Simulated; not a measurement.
The elements of this relaxed trial crystal are hidden behind letters.

```
lattice vectors (Å)
   2.8622    0.0000    0.0000
   0.0000    2.8622    0.0000
   0.0000    0.0000   14.3444
fractional positions
X 0.0000 0.0000 0.8991
X 0.0000 0.0000 0.1009
X 0.0000 0.0000 0.2999
X 0.0000 0.0000 0.5000
X 0.0000 0.0000 0.7001
Z 0.5000 0.5000 0.0000
Z 0.5000 0.5000 0.2005
Z 0.5000 0.5000 0.7995
Q 0.5000 0.5000 0.4012
Q 0.5000 0.5000 0.5988
```

These are results of an electronic-structure code, DFT PBE, scalar-relativistic, plane waves, PAW, not measurements. Plane waves to 420 eV, a 14×14×4 mesh through Γ for the 10-atom cell and 0.10 eV Gaussian smearing; collinear spin.

```
Space group                                 : P4/mmm (No. 123)
Conventional cell                           : a = 2.862 Å, c = 14.344 Å
Volume per atom                             : 11.75 Å³
Density                                     : 5.94 g/cm³
Formation energy                            : −0.43 eV/atom
Gap on the 14×14×4 mesh of the 10-atom cell : 0 eV (a metal)
Net moment per atom                         : 0.17 μB
```

Energies are uncorrected and count from the elements' standard states at the same level.

Task: X is a p-block element of period 3, Z is a d-block element of period 4 and Q is a d-block element of period 4. Which elements are they?

Result: X = Al, Z = Fe, Q = Co, so the formula is Al5Fe3Co2. Density times volume gives a mean mass of 5.94 × 11.75/1.6605 = 42.0 u per atom, and this set has 42.0 u. Al on a site of symmetry 4mm is surrounded by 8 Fe at 2.48–2.49 Å and 6 Al at 2.85–2.89 Å; Fe on a site of symmetry 4/mmm has 8 Al at 2.49 Å and 6 Fe at 2.86–2.88 Å; Co is surrounded by 8 Al at 2.47–2.49 Å, 5 Co at 2.84–2.86 Å and 1 Fe at 2.88 Å; 3 more sites not described. Other sets within the hints have nearly the same mass, so mass alone doesn't settle it; this one was computed.

The magnetic state reached may not be the lowest. Symmetry constrained the relaxation, so the result can be a saddle point.

Wall times with 10 atoms in the input, where recorded: PBE single point, 33 s; PBE cell relaxation (2 runs), 2 to 7 min each. They ran on 4 threads of Intel Xeon at 2.5 GHz (Skylake/Cascade Lake). Launch command: `dft run input.yaml --threads 4 --pin off --max-ram 8192MiB --backend cpu --events-out ev --progress --plain --runs-dir out`. The times give a sense of scale, and aren't a controlled comparison. The hosts were shared with other jobs. The program was a development build.
